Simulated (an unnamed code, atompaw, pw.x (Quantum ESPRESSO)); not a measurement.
## molybdenum (Mo): does the PAW (atompaw) potential hold in the solid?

| Quantity | Value |
| --- | --- |
| Element | molybdenum |
| Generator | atompaw 4.2.0.5 |
| Type | PAW |
| Functional | LDA (PW92) |
| Relativity | scalar-relativistic |
| Frozen core | [Ar] 3d10 |
| Valence charge | 14 |
| Reference configuration | 4s2 4p6 4d5 5s1 5p0 |
| Partial waves | 4s (bound): rc 1.70 bohr; 5s (bound): rc 2.30 bohr; 4p (bound): rc 1.90 bohr; 5p (bound, empty): rc 2.65 bohr; 4d (bound): rc 2.65 bohr; 4d channel at 3.15 Ry: rc 2.65 bohr |
| Local potential | troulliermartins scheme with l = 3 at 0 Ry, radius 1.90 bohr |
| Core correction | smooth core density matched at 2.05 bohr |
| Augmentation charge | besselshape compensation charge, radius 2.35 bohr; PAW radius 2.65 bohr; waves and projectors: custom rrkj gramschmidtortho |

Crystal test: fcc Mo in pw.x 7.5, no spin, 14³ k-points, Fermi–Dirac smearing 0.01 Ry, cutoffs 50/500 Ry. The reference is all-electron LAPW (unnamed code) with the same functional, mesh and smearing; V0 and B0 come from Birch–Murnaghan fits to the pressures at five volumes. Errors are pseudo minus all-electron; Δ is the rms difference of the E(V) curves that follow from these fits, minima aligned, over ±6 % about the mean V0. Mesh and smearing are coarse, so the numbers serve the comparison and aren't converged zero-temperature values; the lattice is a test structure that the element need not adopt.

| V (Å³/atom) | P all-electron (GPa) | P pseudo (GPa) |
| --- | --- | --- |
| 14.493 | 15.36 | 11.34 |
| 14.875 | 7.32 | 3.72 |
| 15.256 | 0.23 | -3.05 |
| 15.637 | -6.02 | -8.98 |
| 16.019 | -11.54 | -14.25 |

All-electron: a0 = 3.938 Å (V0 = 15.27 Å³/atom), B0 = 265.2 GPa.

Pseudopotential: mean pressure error (GPa): -3.31; a0 (Å): 3.922; a0 error (%): -0.42; B0 error (%): -0.0; Δ (meV/atom): 11.1.

Task: At the middle volume, how do free energy and pressure move when the wave cutoff is lowered (ecutrho held at 500 Ry)?

Result:

```json
{"cutoff (Ry)": "22", "shift of F (meV/atom)": "+139.6", "shift of P (GPa)": "-5.81"}
{"cutoff (Ry)": "30", "shift of F (meV/atom)": "+65.1", "shift of P (GPa)": "-1.34"}
{"cutoff (Ry)": "40", "shift of F (meV/atom)": "+5.1", "shift of P (GPa)": "-0.50"}
```

The 8 pw.x runs together took about 2.7 min on one core of a shared server CPU.
